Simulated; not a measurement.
input.yaml

```yaml
crystal:
  lattice:
    - [3.9023273083, 0.0, 0.0]
    - [-1.9511636542, 3.3795145828, 0.0]
    - [0.0, 0.0, 2.4040888944]
  atoms:
    - { symbol: Co, position: [0.0, 1.0, 0.0], spin: 1.659 }
    - { symbol: Co, position: [0.3333333333, 0.6666666667, 0.5], spin: 1.704 }
    - { symbol: Co, position: [0.6666666667, 0.3333333333, 0.5], spin: 1.704 }
hamiltonian:
  xc: pbesol
  pseudopotentials:
    kind: paw
    paw:
      Co: "pseudopotentials/Co.paw"
basis:
  ecutwfc: 420
  fft_grid_basis: typed
kpoints:
  mp_grid: { grid: [12, 12, 17], shift: [0, 0, 0] }
magnetization:
  spin_polarized: true
scf:
  occupations: { method: fermi_dirac, width: 0.05 }
output:
  write_density: true
  write_potential: true
  elf: true
  volumetric_format: npy
```

Output

```
Warning: the record states the generating functional pbe (its physics header spells it `PBE`), which answers neither for hamiltonian.xc's functional nor for the pbesol family's — results may be inconsistent (PPs are generated against a specific XC)
Engine: dft, aarch64-unknown-linux-gnu
Pseudopotentials: kind: paw
Pseudopotential: Co, paw, valence charge 17, recommended cutoff 420 eV (normal) 
Functional definition: PBEsol
  exchange = pbesol_x
  correlation = pbesol_c
Crystal: 3 atoms, lattice volume = 31.705 Å³
Basis set: ecut = 420 eV, 621 PW (Γ)
Bands: 34, of which v1, the nominal top of the filled ones, is band 26 counted from 1 (25 counted from 0)
Symmetry: 24 space group operations
Space group: P6/mmm (ITA 191), of the structure as read, at distance tolerance 3.2e-5 Å
Magnetic group: BNS 191.233 (UNI 1463), of the structure as read, at distance tolerance 3.2e-5 Å
k-points: 171 of 2448
Non-local potential: Co, projectors of the file, l = 0: 3, l = 1: 2, l = 2: 3, l = 3: 1
PAW form: soft (Blöchl's): semilocal exchange-correlation on the pseudo side does not see the compensation charge
PAW frozen core: Co, regenerated for the run's functional, and the local potential with it (the file was generated under x = pbe(κ = 0.804, μ = 0.2195149727645171), c = pbe(β = 0.06672455060314922))
PAW one-centre angular grid: Co, 590 points (default); XC on 64 Gauss nodes
Initial density: superposition of atomic densities (chi_scale 0.1, normalization cell)
Starting moments: Σ|m| = 5.067 μB on 3 of 3 sites
Initial wavefunctions: pseudopotential atomic-orbital guess
Functional: x = pbesol(κ = 0.804, μ = 0.12345679012345678), c = pbesol(β = 0.046)
SCF iter   1: F=—  HF=-15277.922683 eV  |F-HF|=—  |Δ(HF+E_count)|=         —  Δρ=1.14e-1 (↑4.55e-2 ↓1.14e-1)  dr2=4.44e0  dr2_m=3.84e-1  M=4.926 μB ∫|m|=5.066 μB  β_m=0.30  ethr=3.10e-3  ⟨swp⟩=5.6  Hψ=39511  notcnv=0
Mixer restart at iter 1: flushing history
SCF iter   2: F=—  HF=-15276.486551 eV  |F-HF|=—  |Δ(HF+E_count)|=    1.44e0  Δρ=5.73e-2 (↑2.59e-2 ↓5.73e-2)  dr2=3.20e-1  dr2_m=4.74e-1  M=5.121 μB ∫|m|=5.320 μB  β_m=0.38  ethr=3.10e-3  ⟨swp⟩=2.2  Hψ=20991  notcnv=0  defer=449
SCF iter   3: F=—  HF=-15277.536693 eV  |F-HF|=—  |Δ(HF+E_count)|=    1.05e0  Δρ=2.78e-2 (↑2.78e-2 ↓1.85e-2)  dr2=1.95e-2  dr2_m=1.47e-1  M=5.072 μB ∫|m|=5.338 μB  β_m=0.57  ethr=6.28e-4  ⟨swp⟩=2.1  Hψ=15521  notcnv=0  defer=453
SCF iter   4: F=—  HF=-15278.484662 eV  |F-HF|=—  |Δ(HF+E_count)|=   9.48e-1  Δρ=1.93e-2 (↑1.93e-2 ↓6.39e-3)  dr2=1.17e-1  dr2_m=1.34e-2  M=4.964 μB ∫|m|=5.300 μB  β_m=0.78  ethr=3.82e-5  ⟨swp⟩=2.4  Hψ=23493  notcnv=0  defer=458
SCF iter   5: F=—  HF=-15278.721010 eV  |F-HF|=—  |Δ(HF+E_count)|=   2.36e-1  Δρ=3.11e-2 (↑1.54e-2 ↓3.11e-2)  dr2=4.88e-1  dr2_m=2.57e-2  M=4.903 μB ∫|m|=5.267 μB  β_m=0.49  ethr=3.82e-5  ⟨swp⟩=3.0  Hψ=25480  notcnv=0  defer=437  recentre
SCF iter   6: F=—  HF=-15278.698128 eV  |F-HF|=—  |Δ(HF+E_count)|=   2.29e-2  Δρ=3.51e-3 (↑3.51e-3 ↓3.18e-3)  dr2=6.91e-4  dr2_m=2.91e-3  M=4.896 μB ∫|m|=5.266 μB  β_m=0.74  ethr=3.82e-5  ⟨swp⟩=2.9  Hψ=25266  notcnv=0  defer=419
SCF iter   7: F=—  HF=-15278.700606 eV  |F-HF|=—  |Δ(HF+E_count)|=   2.48e-3  Δρ=3.15e-3 (↑3.15e-3 ↓6.97e-4)  dr2=2.29e-3  dr2_m=5.01e-4  M=4.881 μB ∫|m|=5.269 μB  β_m=0.67  ethr=1.35e-6  ⟨swp⟩=2.2  Hψ=22959  notcnv=0  defer=417
SCF iter   8: F=—  HF=-15278.702355 eV  |F-HF|=—  |Δ(HF+E_count)|=   1.75e-3  Δρ=4.32e-4 (↑4.32e-4 ↓3.74e-4)  dr2=1.33e-5  dr2_m=4.19e-5  M=4.888 μB ∫|m|=5.271 μB  β_m=0.84  ethr=1.35e-6  ⟨swp⟩=2.0  Hψ=21801  notcnv=0  defer=417
SCF iter   9: F=—  HF=-15278.702355 eV  |F-HF|=—  |Δ(HF+E_count)|=   3.27e-7  Δρ=9.40e-5 (↑8.94e-5 ↓9.40e-5)  dr2=2.71e-6  dr2_m=1.42e-6  M=4.888 μB ∫|m|=5.271 μB  β_m=0.78  ethr=2.60e-8  ⟨swp⟩=2.0  Hψ=15822  notcnv=0  defer=417
SCF iter  10: F=—  HF=-15278.702355 eV  |F-HF|=—  |Δ(HF+E_count)|=   1.55e-7  Δρ=4.05e-5 (↑1.57e-5 ↓4.05e-5)  dr2=7.26e-7  dr2_m=5.77e-8  M=4.887 μB ∫|m|=5.271 μB  β_m=0.75  ethr=5.31e-9  ⟨swp⟩=2.3  Hψ=19030  notcnv=0  defer=417
SCF iter  11: F=—  HF=-15278.702355 eV  |F-HF|=—  |Δ(HF+E_count)|=   8.15e-8  Δρ=1.42e-5 (↑8.40e-6 ↓1.42e-5)  dr2=8.47e-8  dr2_m=8.47e-9  M=4.887 μB ∫|m|=5.271 μB  β_m=0.72  ethr=1.42e-9  ⟨swp⟩=2.0  Hψ=15480  notcnv=0  defer=417
SCF iter  12: F=—  HF=-15278.702355 eV  |F-HF|=—  |Δ(HF+E_count)|=   1.85e-8  Δρ=5.55e-6 (↑3.65e-6 ↓5.55e-6)  dr2=1.61e-8  dr2_m=1.30e-9  M=4.887 μB ∫|m|=5.271 μB  β_m=0.79  ethr=1.66e-10  ⟨swp⟩=2.0  Hψ=16019  notcnv=0  defer=417
SCF iter  13: F=-15278.702355 eV  HF=-15278.702355 eV  |F-HF|=4.68e-9  |Δ(HF+E_count)|=   9.53e-9  Δρ=3.49e-6 (↑7.16e-7 ↓3.49e-6)  dr2=5.24e-9  dr2_m=5.67e-10  M=4.887 μB ∫|m|=5.271 μB  ethr=3.15e-11  ⟨swp⟩=4.7  Hψ=34002  notcnv=0
SCF 1 converged in 13 iterations: F = -15278.702355 eV  dr2 = 5.24e-9
SCF converged after 13 iterations
Magnetization: 4.8874 μB (27.9437 up, 23.0563 down)
Absolute magnetization: 5.2721 μB (∫|ρ↑−ρ↓|, with the PAW one-centre terms)
Spin contamination: 0.0696 ħ² per cell (⟨S²⟩ above its minimum at these occupations)
Per-site moments (μB) at R_I (Å): [(1.6570180694628696, 0.99168666894), (1.6976137998292111, 0.9293665102795629), (1.6976137998292113, 0.9293665102795629)]
Free energy (F): -15278.702355 eV
Harris-Foulkes:  -15278.702355 eV  (|F-HF|=4.68e-9)
Internal energy: -15278.685044 eV  (E = F + TS)
E sigma→0 (E₀):  -15278.693699 eV
Entropy (-TS):   -0.017311 eV (-5.770 meV/atom)
Fermi energy:    19.226343 eV
--- Per-component energies (eV) ---
  E_band       = -707.723451
  E_kinetic    = 1364.239549
  E_local      = -8412.490231  (includes V_loc(G=0)·N_el)
  E_nonlocal   = 1368.348578
  E_hartree    = 3524.844588
  E_xc         = -474.051592
  E_vxc        = -614.606726  (∫ρ·V_xc dr)
  E_paw        = -4448.834817  (= ΣΔE_a)
  E_vpaw       = -1462.904198  (= ΣTr[D̂ρ^β])
  E_aug_tail   = 0.000207  (compensation charges beyond the density's cutoff)
  E_ewald      = -8201.306584
  E_core_change = 0.565258  (= ΣΔE_core)
  E_smearing   = -0.017311  (= −TS)
  E_closure    = 0.000000  (closes the sum)
  Σ components = -15278.702355   (vs F -15278.702355, Δ=0.00e0)
--- Band table (eV; the first three rows and the last of 342) ---
  k-point 0 ↑: bands = ["-76.7198", "-76.6219", "-76.4960", "-40.2243", "-40.2243", "-39.9970", "-39.9970", "-39.9840", "-39.9135", "-39.8136", "-39.8136", "-39.7570", "9.8747", "14.2827", "15.6036", "15.6036", "15.6502", "15.6502", "15.8932", "16.3143", "16.7830", "16.7830", "17.1029", "17.1029", "17.2976", "17.2976", "18.5672", "18.5672", "25.7112", "25.7112", "25.7125", "25.7125", "28.3981", "28.4617"]
  k-point 1 ↑: bands = ["-76.7188", "-76.6210", "-76.4952", "-40.2234", "-40.2234", "-39.9947", "-39.9947", "-39.9922", "-39.9213", "-39.8144", "-39.8144", "-39.7655", "9.9730", "14.3409", "15.5468", "15.5468", "15.6106", "15.6106", "15.9847", "16.3745", "16.7079", "16.7079", "17.2137", "17.2137", "17.2884", "17.2884", "18.5502", "18.5502", "25.8022", "25.8022", "25.8193", "25.8193", "28.4227", "28.4777"]
  k-point 2 ↑: bands = ["-76.7156", "-76.6184", "-76.4928", "-40.2207", "-40.2207", "-40.0155", "-39.9880", "-39.9880", "-39.9436", "-39.8167", "-39.8167", "-39.7897", "10.2636", "14.5058", "15.3847", "15.3847", "15.5004", "15.5004", "16.2516", "16.5537", "16.6160", "16.6160", "17.2549", "17.2549", "17.4089", "17.4089", "18.5094", "18.5094", "26.0693", "26.0693", "26.1317", "26.1317", "28.4859", "28.5248"]
  k-point 170 ↓: bands = ["-74.5774", "-74.5774", "-74.4682", "-38.2943", "-38.1617", "-38.1617", "-38.0557", "-38.0557", "-38.0328", "-37.8897", "-37.8897", "-37.8557", "14.8897", "15.9925", "15.9925", "16.3355", "16.4598", "16.4598", "17.8265", "17.8265", "18.3895", "18.3895", "19.2253", "20.3226", "20.5233", "20.6360", "20.6360", "20.9452", "23.5786", "23.5786", "26.6822", "26.6822", "27.7577", "35.4308"]
```

Launched by

```sh
dft run input.yaml --threads 2 --pin off --max-ram 5120MiB --backend cpu --events-out ev --progress --plain --runs-dir out
```

On 2 threads of Arm Neoverse V1 (shared host) this took about 20 s of wall time and 38 s of CPU time, with 0.55 GiB at the peak.
